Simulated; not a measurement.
All numbers below come from an electronic-structure code, DFT PBE, scalar-relativistic, plane waves, PAW. All cells share a 420 eV cutoff and Γ-centred k meshes spaced about 0.3 Å⁻¹ or finer (0.25 for metals, 2π included). No spin polarisation.

Relaxed structures of Na₃ScTlP₃, with energies over the first row. Coordination counts P atoms around Na, Sc and Tl (those within 1.25 times the shortest such distance or 1.15 times the sum of covalent radii; a plus sign parts nearer from farther groups; the shortest distance is added where it is long for a bond; a slash parts the counts of unlike sites).

```json
{"#": "1", "form": "P4mm", "sites": "Na 2c, 1a; Sc 1a; Tl 1b; P 2c, 1a", "V (Å³/atom)": "29.8", "coordination": "Na 1/2+1, Sc 1+4, Tl 4", "ΔE (meV/atom)": "0"}
{"#": "2", "form": "P4mm", "sites": "Na 2c, 1b; Sc 1a; Tl 1a; P 2c, 1b", "V (Å³/atom)": "25.8", "coordination": "Na 1+2/1+4, Sc 4, Tl 4 from 3.8 Å", "ΔE (meV/atom)": "148"}
{"#": "3", "form": "R3m", "sites": "Na 9b; Sc 3a; Tl 3a; P 9b", "V (Å³/atom)": "24.0", "coordination": "Na 3, Sc 3, Tl 6 from 3.5 Å", "ΔE (meV/atom)": "155"}
{"#": "4", "form": "R-3m", "sites": "Na 9e; Sc 3a; Tl 3b; P 9d", "V (Å³/atom)": "22.1", "coordination": "Na 4, Sc 6, Tl 6+6 from 3.7 Å", "ΔE (meV/atom)": "215"}
```

A further structure, relaxed alike:

```yaml
crystal:
  lattice:
    - [4.95258, 0.00000, 0.00000]
    - [0.00000, 4.95258, 0.00000]
    - [0.00000, 0.00000, 7.93920]
  atoms:
    - { symbol: Na, position: [0.50000, 0.50000, 0.62653] }
    - { symbol: Na, position: [0.50000, 0.00000, 0.30589] }
    - { symbol: Na, position: [0.00000, 0.50000, 0.30589] }
    - { symbol: Sc, position: [0.50000, 0.50000, 0.01310] }
    - { symbol: Tl, position: [0.00000, 0.00000, 0.64736] }
    - { symbol: P, position: [0.50000, 0.00000, 0.91396] }
    - { symbol: P, position: [0.00000, 0.50000, 0.91396] }
    - { symbol: P, position: [0.00000, 0.00000, 0.01281] }
```

Question: Where does it fall in the ranking, and at what energy?

Answer: It falls between rows 3 and 4, 167 meV/atom above row 1, with space group P4mm (No. 99) and 24.3 Å³/atom. Counting P atoms around Na, Sc and Tl, this cell has Na 1+2/4 from 3.4 Å, Sc 4, Tl 1+4 and row 1 has Na 1/2+1, Sc 1+4, Tl 4. Na on a site of symmetry 4mm has 1 Sc at 3.07 Å, 4 P at 3.37 Å, 4 Tl at 3.51 Å and 4 Na at 3.55 Å; around Sc lie 4 P at 2.60 Å, 1 Na at 3.07 Å and 4 Na at 3.40 Å; Tl is surrounded by 1 P at 2.90 Å, 4 P at 3.26 Å and 8 Na at 3.51–3.67 Å; P on a site of symmetry 2mm is surrounded by 2 P at 2.60 Å, 2 Sc at 2.60 Å, 1 Na at 3.11 Å, 2 Tl at 3.26 Å and 2 Na at 3.37 Å; 2 more sites not described.

The k mesh leaves some 4 meV/atom of noise in the energy of each metallic cell. Spin–orbit coupling, which can matter for Tl, is left out. Trial moments fell under 0.15 μB along the way in P4mm, R3m and R-3m; another start might hold them. With atoms moved at random, row 1 (by 8 meV/atom) fell into a lower structure. Row 2, row 3, row 4 and the further cell had no clear such test and can be saddle points.

Wall time of the runs, where recorded: PBE single point (5 runs, 8 atoms), 4.1 to 8.8 s each on one thread; PBE cell relaxation (5 runs, 8 atoms), 15 to 45 s each on one thread; PBE phonon run, 62 s on 3 threads. They ran on AMD EPYC 9R45 (Zen 5). Launch command of the longest: `dft run input.yaml --threads 3 --pin off --max-ram 7680MiB --backend cpu --events-out ev --progress --plain --runs-dir out`. Each time covers all that its run computed. The hosts were shared, and the program was a development build.
